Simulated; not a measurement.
# TaTe (Pm-3m): reference runs

Aim: a first look at TaTe with PBE, on the cell as given.

Program: an electronic-structure code. These are calculated values, not measurements. Logs are shortened: lines on timing, memory, paths and dates and some standing lists are left out, and cuts for length are marked.

**1. The cell of the first run**

The structure is cubic, space group Pm-3m (No. 221). The conventional cell has a = 3.617 Å, b = 3.617 Å, c = 3.617 Å, α = 90.00°, β = 90.00°, γ = 90.00°. Ta (site symmetry m-3m) is surrounded by 8 Te at 3.13 Å. Te (site symmetry m-3m) has 8 Ta at 3.13 Å as nearest neighbours.

The cell was built by a generator and needn't be a form met in nature.

**2. Single point, PBE (as made, not relaxed: species swapped into the TlSb type (Pm-3m, No. 221))**

Contents of input.yaml:

```yaml
crystal:
  lattice:
    - [3.61694559, 0.0, 0.0]
    - [0.0, 3.61694559, 0.0]
    - [0.0, 0.0, 3.61694559]
  atoms:
    - { symbol: Ta, position: [0.0, 0.0, 0.0] }
    - { symbol: Te, position: [0.5, 0.5, 0.5] }
hamiltonian:
  xc: pbe
  pseudopotentials: { kind: paw }
kpoints:
  mp_grid: { grid: [7, 7, 7] }
scf:
  occupations: { method: fermi_dirac, width: 0.05 }
output:
  forces: true
  stress: true
  eigenvalues: true
  write_density: true
  write_potential: true
  elf: true
  volumetric_format: npy
```

Potentials or basis: built-in PAW.

On the command line:

```bash
$ dft run input.yaml --threads 2 --pin off --max-ram 5632MiB --backend cpu --events-out ev --progress --plain --runs-dir out
```

Output:

```text
Warning: RAYON_NUM_THREADS=2 ignored (pool sized by the plan → 2); use --threads N
Engine: dft, aarch64-unknown-linux-gnu
Pseudopotentials: kind: paw
Pseudopotential: Ta, paw, valence charge 13, recommended cutoff 420 eV (normal), Ta.paw
Pseudopotential: Te, paw, valence charge 16, recommended cutoff 420 eV (normal), Te.paw
Functional definition: PBE
  parameter kappa = 0.804
  parameter beta = 0.06672455060314922
  exchange = pbe_x(kappa = kappa, mu = beta*pi^2/3)
  correlation = pbe_c(beta = beta)
Crystal: 2 atoms, lattice volume = 47.318 Å³
Basis set: ecut = 420 eV, 925 PW (Γ), exchange–correlation on 50×50×50 points (8 copies of the dense FFT grid, shifted against one another)
Bands: 19, of which v1, the nominal top of the filled ones, is band 15 counted from 1 (14 counted from 0)
Symmetry: 48 space group operations
Space group: Pm-3m (ITA 221), of the structure as read, at distance tolerance 3.6e-5 Å
k-points: 20 of 343
Non-local potential: Ta, projectors of the file, l = 0: 3, l = 1: 2, l = 2: 2, l = 3: 1
Non-local potential: Te, projectors of the file, l = 0: 2, l = 1: 2, l = 2: 2, l = 3: 2
PAW form: soft (Blöchl's): semilocal exchange-correlation on the pseudo side does not see the compensation charge
PAW one-centre angular grid: Ta, 590 points (default); XC on 64 Gauss nodes
PAW one-centre angular grid: Te, 590 points (default); XC on 64 Gauss nodes
Initial density: superposition of atomic densities (neutral atoms: chi_scale 0, normalization atom), corrected by the library's trained network
Initial wavefunctions: pseudopotential atomic-orbital guess
Functional: x = pbe(κ = 0.804, μ = 0.2195149727645171), c = pbe(β = 0.06672455060314922)
SCF iter   1: F=—  HF=-16911.370547 eV  |F-HF|=—  |Δ(HF+E_count)|=         —  Δρ=2.56e-3  dr2=1.66e-3  ethr=1.77e-3  ⟨swp⟩=5.7  Hψ=1889  notcnv=0
preconditioner: auto → Kerker (q_TF=auto, 2.515 Å⁻¹)  [metal: Δε(μ)=0.050 eV  Ē_g=6.857 eV  σ=0.050 eV  W_gap=0.24  n_scr=18 (ndim 8)  ℏωp=17.9 eV  f_vac=0.000  D(μ)=2.85/eV (n_scr^D=26)]
SCF iter   2: F=—  HF=-16911.370713 eV  |F-HF|=—  |Δ(HF+E_count)|=   1.66e-4  Δρ=1.49e-3  dr2=5.56e-4  ethr=5.74e-6  ⟨swp⟩=2.4  Hψ=795  notcnv=0
SCF iter   3: F=—  HF=-16911.371064 eV  |F-HF|=—  |Δ(HF+E_count)|=   3.50e-4  Δρ=3.35e-4  dr2=5.17e-5  ethr=1.92e-6  ⟨swp⟩=2.6  Hψ=590  notcnv=0
SCF iter   4: F=—  HF=-16911.371106 eV  |F-HF|=—  |Δ(HF+E_count)|=   4.24e-5  Δρ=1.30e-4  dr2=7.11e-6  ethr=1.78e-7  ⟨swp⟩=2.0  Hψ=608  notcnv=0
SCF iter   5: F=—  HF=-16911.371107 eV  |F-HF|=—  |Δ(HF+E_count)|=   1.43e-6  Δρ=2.90e-5  dr2=2.38e-7  ethr=2.45e-8  ⟨swp⟩=2.7  Hψ=602  notcnv=0
SCF iter   6: F=-16911.371108 eV  HF=-16911.371108 eV  |F-HF|=8.38e-9  |Δ(HF+E_count)|=   1.56e-7  Δρ=5.40e-6  dr2=1.35e-8  ethr=3.45e-10  ⟨swp⟩=9.5  Hψ=2449  notcnv=0
SCF 1 converged in 6 iterations: F = -16911.371108 eV  dr2 = 1.35e-8
SCF converged after 6 iterations
Free energy (F): -16911.371108 eV
Harris-Foulkes:  -16911.371108 eV  (|F-HF|=8.38e-9)
Internal energy: -16911.347600 eV  (E = F + TS)
E sigma→0 (E₀):  -16911.359354 eV
Entropy (-TS):   -0.023508 eV (-11.754 meV/atom)
Fermi energy:    14.842759 eV
--- Per-component energies (eV) ---
  E_band       = -350.466290
  E_kinetic    = 541.488268
  E_local      = -1587.719066  (includes V_loc(G=0)·N_el)
  E_nonlocal   = -296.915687
  E_hartree    = 895.516981
  E_xc         = -340.326422
  E_vxc        = -305.165558  (∫ρ·V_xc dr)
  E_paw        = -13058.978371  (= ΣΔE_a)
  E_vpaw       = -493.191961  (= ΣTr[D̂ρ^β])
  E_aug_tail   = -0.000044  (compensation charges beyond the density's cutoff)
  E_ewald      = -3064.413258
  E_smearing   = -0.023508  (= −TS)
  E_closure    = -0.000000  (closes the sum)
  Σ components = -16911.371108   (vs F -16911.371108, Δ=0.00e0)
--- Forces (eV/Å), atoms counted from 1 ---
  atom   1  Ta     0.00000000     0.00000000     0.00000000
  atom   2  Te     0.00000000     0.00000000     0.00000000
  max |Σ_I F_I| component: 3.55e-30 eV/Å
--- Stress (GPa, compression-positive) ---
      -16.456224       0.000000       0.000000
       -0.000000     -16.456224       0.000000
       -0.000000       0.000000     -16.456224
  P = ⅓ Tr σ = -16.4562 GPa (-164.562 kbar)
--- Band table (eV; the first three rows and the last of 20) ---
  k-point 0: bands = ["-54.1111", "-22.9363", "-22.9363", "-22.9213", "-22.9213", "-22.9213", "-20.5079", "-20.5079", "-20.5079", "1.0581", "12.5881", "12.5881", "13.2461", "13.2461", "13.2461", "15.2870", "15.8712", "15.8712", "15.8712"]
  k-point 1: bands = ["-54.1107", "-22.9362", "-22.9337", "-22.9225", "-22.9225", "-22.9212", "-20.5220", "-20.5059", "-20.5059", "1.2569", "10.9782", "12.6956", "12.9792", "12.9792", "13.6968", "15.9017", "16.3059", "16.3059", "16.7145"]
  k-point 2: bands = ["-54.1100", "-22.9360", "-22.9277", "-22.9253", "-22.9253", "-22.9210", "-20.5534", "-20.5014", "-20.5014", "1.7870", "8.8754", "12.5199", "12.5199", "12.9641", "14.8570", "15.9720", "17.3096", "17.3096", "18.2085"]
  k-point 19: bands = ["-54.1060", "-22.9332", "-22.9332", "-22.9321", "-22.9151", "-22.9151", "-20.5571", "-20.5553", "-20.5553", "4.0163", "9.2173", "9.2173", "9.5202", "14.9498", "15.5787", "15.5787", "17.7187", "17.7187", "18.4784"]
```

Run time: 0.95 s. Hardware: 2 threads of Arm Neoverse V1, shared host; peak memory 0.3 GiB.

What came out:

| Quantity | Value |
| --- | --- |
| Free energy | -16911.3711 eV |
| Pressure | -16.5 GPa |
| Band gap on the k mesh | none (metal or under the smearing width) |

Caveat: so large a pressure means that the cell lies far from this level's equilibrium, or that cutoff or potentials fall short.
